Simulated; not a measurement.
Theory: DFT PBE, scalar-relativistic, plane waves, PAW. All cells share a 420 eV cutoff and Γ-centred k meshes spaced at most about 0.3 Å⁻¹ (2π included). No spin polarisation in the final relaxations.

These are static total energies at zero pressure.

Compare these two cells of LiBH4, each relaxed at this level.

1.

```cif
data_structure
_symmetry_space_group_name_H-M 'P6_3mc'
_symmetry_Int_Tables_number 186
_cell_length_a 4.9006
_cell_length_b 4.9006
_cell_length_c 15.9427
_cell_angle_alpha 90.000
_cell_angle_beta 90.000
_cell_angle_gamma 120.000
_cell_volume 331.59
loop_
_atom_site_label
_atom_site_type_symbol
_atom_site_symmetry_multiplicity
_atom_site_Wyckoff_symbol
_atom_site_fract_x
_atom_site_fract_y
_atom_site_fract_z
_atom_site_occupancy
Li1 Li 2 b 0.66667 0.33333 0.84409 1
Li2 Li 2 a 0.00000 0.00000 0.59441 1
B1 B 2 b 0.66667 0.33333 0.65602 1
B2 B 2 a 0.00000 0.00000 0.40628 1
H1 H 2 b 0.66667 0.33333 0.73236 1
H2 H 6 c 0.27034 0.13517 0.88080 1
H3 H 6 c 0.80176 0.60352 0.63051 1
H4 H 2 a 0.00000 0.00000 0.48261 1
```

2.

```cif
data_structure
_symmetry_space_group_name_H-M 'P4_2/mnm'
_symmetry_Int_Tables_number 136
_cell_length_a 8.1409
_cell_length_b 8.1409
_cell_length_c 4.9469
_cell_angle_alpha 90.000
_cell_angle_beta 90.000
_cell_angle_gamma 90.000
_cell_volume 327.85
loop_
_atom_site_label
_atom_site_type_symbol
_atom_site_symmetry_multiplicity
_atom_site_Wyckoff_symbol
_atom_site_fract_x
_atom_site_fract_y
_atom_site_fract_z
_atom_site_occupancy
Li1 Li 4 f 0.65640 0.65640 0.00000 1
B1 B 4 g 0.80470 0.80470 0.50000 1
H1 H 8 j 0.74339 0.74339 0.70042 1
H2 H 8 i 0.72843 0.45070 0.00000 1
```

Task: Which is lower in energy, and by how much?

Result: Cell 2 is lower, by 6 meV/atom. Cell 1 has space group P6_3mc (No. 186), 13.8 Å³/atom and a gap of 6.59 eV on its mesh; cell 2 has space group P4_2/mnm (No. 136), 13.7 Å³/atom and a gap of 6.63 eV. In cell 1, around Li on its first site lie 4 H at 1.78 Å; around B on its first site lie 4 H at 1.22 Å; H on a site of symmetry 3m is surrounded by 1 B at 1.22 Å and 1 Li at 1.78 Å; 5 more sites not described. In cell 2, around Li lie 4 H at 1.77–1.79 Å; around B lie 4 H at 1.22 Å; H on its first site has 1 B at 1.22 Å and 1 Li at 1.79 Å; 1 more site not described. Both come from invented guesses. The part of the Crystallography Open Database at hand lists LiBH4 in space groups No. 40, 62, 186; sharing a group (P6_3mc) doesn't make a cell the listed structure.

Kohn–Sham gaps at this level usually fall short of measured ones. With hydrogen, zero-point motion can shift such differences by 10 meV/atom or more. Cells relaxed within their symmetry can be saddle points.

Time and hardware: of two of the runs behind this (PBE cell relaxation; inputs of 24 atoms), the shorter took 70 s of wall time and the longer 95 s, on one thread of Arm Neoverse V1. Launch command: `dft run input.yaml --threads 1 --pin off --max-ram 2560MiB --backend cpu --events-out ev --progress --plain --runs-dir out`. The hosts were shared with other jobs. The program was a development build.
